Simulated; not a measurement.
An input:

```yaml
crystal:
  lattice:
    - [-1.4550685286, 1.4550685286, 1.4550685286]
    - [1.4550685286, -1.4550685286, 1.4550685286]
    - [1.4550685286, 1.4550685286, -1.4550685286]
  atoms:
    - { symbol: Cu, position: [0.0, 0.0, 0.0] }
hamiltonian:
  xc: revpbe
  pseudopotentials:
    kind: paw
    paw:
      Cu: "pseudopotentials/Cu.paw"
basis:
  ecutwfc: 420
  fft_grid_basis: typed
kpoints:
  mp_grid: { grid: [17, 17, 17], shift: [0, 0, 0] }
magnetization:
  spin_polarized: false
scf:
  occupations: { method: fermi_dirac, width: 0.1 }
  lower_state_search: "off"
output:
  stress: true
  write_density: true
  write_potential: true
  elf: true
  volumetric_format: npy
```

and its output:

```
Engine: dft, x86_64-unknown-linux-gnu
Pseudopotentials: kind: paw
Pseudopotential: Cu, paw, valence charge 19, recommended cutoff 420 eV (normal) 
Functional definition: revPBE
  parameter kappa = 1.245
  parameter beta = 0.06672455060314922
  exchange = pbe_x(kappa = kappa, mu = beta*pi^2/3)
  correlation = pbe_c(beta = beta)
Crystal: 1 atoms, lattice volume = 12.323 Å³
Basis set: ecut = 420 eV, 225 PW (Γ)
Bands: 14, of which v1, the nominal top of the filled ones, is band 10 counted from 1 (9 counted from 0)
Symmetry: 48 space group operations
Space group: Im-3m (ITA 229), of the structure as read, at distance tolerance 2.3e-5 Å
k-points: 165 of 4913
Non-local potential: Cu, projectors of the file, l = 0: 3, l = 1: 2, l = 2: 3, l = 3: 1
PAW form: soft (Blöchl's): semilocal exchange-correlation on the pseudo side does not see the compensation charge
PAW frozen core: Cu, regenerated for the run's functional, and the local potential with it (the file was generated under x = pbe(κ = 0.804, μ = 0.2195149727645171), c = pbe(β = 0.06672455060314922))
PAW one-centre angular grid: Cu, 590 points (default); XC on 64 Gauss nodes
Initial density: superposition of atomic densities (neutral atoms: chi_scale 0, normalization atom), corrected by the library's trained network
Initial wavefunctions: pseudopotential atomic-orbital guess
Functional: x = revpbe(κ = 1.245, μ = 0.2195149727645171), c = pbe(β = 0.06672455060314922)
SCF iter   1: F=—  HF=-6628.846721 eV  |F-HF|=—  |Δ(HF+E_count)|=         —  Δρ=6.60e-3  dr2=2.67e-3  ethr=1.77e-3  ⟨swp⟩=5.4  Hψ=11508  notcnv=0
SCF iter   2: F=—  HF=-6628.846237 eV  |F-HF|=—  |Δ(HF+E_count)|=   4.83e-4  Δρ=4.53e-4  dr2=9.24e-6  ethr=1.40e-5  ⟨swp⟩=2.0  Hψ=4431  notcnv=0
SCF iter   3: F=—  HF=-6628.846247 eV  |F-HF|=—  |Δ(HF+E_count)|=   9.26e-6  Δρ=3.83e-4  dr2=5.54e-6  ethr=4.86e-8  ⟨swp⟩=2.0  Hψ=3841  notcnv=0
SCF iter   4: F=—  HF=-6628.846254 eV  |F-HF|=—  |Δ(HF+E_count)|=   7.31e-6  Δρ=4.83e-5  dr2=7.90e-8  ethr=2.92e-8  ⟨swp⟩=2.1  Hψ=2767  notcnv=0
iter 5 did not close the SCF: its close was put off for the readings that it lacked (scf_convergence_deferred on its scf_iter line)
SCF iter   5: F=-6628.846254 eV  HF=-6628.846254 eV  |F-HF|=5.41e-10  |Δ(HF+E_count)|=   1.61e-7  Δρ=3.08e-6  dr2=3.25e-10  ethr=4.16e-10  ⟨swp⟩=2.3  Hψ=3573  notcnv=0
SCF iter   6: F=-6628.846254 eV  HF=-6628.846254 eV  |F-HF|=0.00e0  |Δ(HF+E_count)|=  6.81e-10  Δρ=1.65e-7  dr2=1.04e-12  ethr=1.71e-12  ⟨swp⟩=4.1  Hψ=10720  notcnv=0
SCF 1 converged in 6 iterations: F = -6628.846254 eV  dr2 = 1.04e-12
SCF converged after 6 iterations
Free energy (F): -6628.846254 eV
Harris-Foulkes:  -6628.846254 eV  (|F-HF|=0.00e0)
Internal energy: -6628.836858 eV  (E = F + TS)
E sigma→0 (E₀):  -6628.841556 eV
Entropy (-TS):   -0.009396 eV (-9.396 meV/atom)
Fermi energy:    15.959882 eV
--- Per-component energies (eV) ---
  E_band       = -372.564069
  E_kinetic    = 299.289118
  E_local      = -4128.619154  (includes V_loc(G=0)·N_el)
  E_nonlocal   = 390.320536
  E_hartree    = 1817.146979
  E_xc         = -89.220926
  E_vxc        = -114.988302  (∫ρ·V_xc dr)
  E_paw        = -1667.408518  (= ΣΔE_a)
  E_vpaw       = -452.860486  (= ΣTr[D̂ρ^β])
  E_aug_tail   = 0.000257  (compensation charges beyond the density's cutoff)
  E_ewald      = -3250.315197
  E_core_change = -0.029953  (= ΣΔE_core)
  E_smearing   = -0.009396  (= −TS)
  E_closure    = 0.000000  (closes the sum)
  Σ components = -6628.846254   (vs F -6628.846254, Δ=0.00e0)
--- Stress (GPa, compression-positive) ---
       -0.029405       0.000000      -0.000000
       -0.000000      -0.029405       0.000000
        0.000000       0.000000      -0.029405
  P = ⅓ Tr σ = -0.0294 GPa (-0.294 kbar)
--- Band table (eV; the first three rows and the last of 165) ---
  k-point 0: bands = ["-96.5947", "-53.8594", "-53.8594", "-53.8594", "6.9070", "13.0375", "13.0375", "13.0375", "13.9950", "13.9950", "40.6119", "40.6119", "40.6119", "43.2673"]
  k-point 1: bands = ["-96.5943", "-53.8627", "-53.8606", "-53.8594", "7.0365", "13.0140", "13.0366", "13.0860", "13.9720", "13.9968", "39.0404", "40.1881", "40.2397", "41.8443"]
  k-point 2: bands = ["-96.5932", "-53.8718", "-53.8639", "-53.8593", "7.4204", "12.9470", "13.0283", "13.2271", "13.9167", "14.0026", "36.0536", "38.8812", "39.4851", "39.9654"]
  k-point 164: bands = ["-96.5729", "-53.9311", "-53.9307", "-53.9307", "11.6147", "11.6191", "14.4905", "14.4905", "14.5131", "23.3663", "24.0725", "24.0725", "29.2626", "29.6474"]
```

Timing: the revPBE equation of state behind this took 1.2 s of wall time on 2 threads (processor not recorded). The program was a development build.
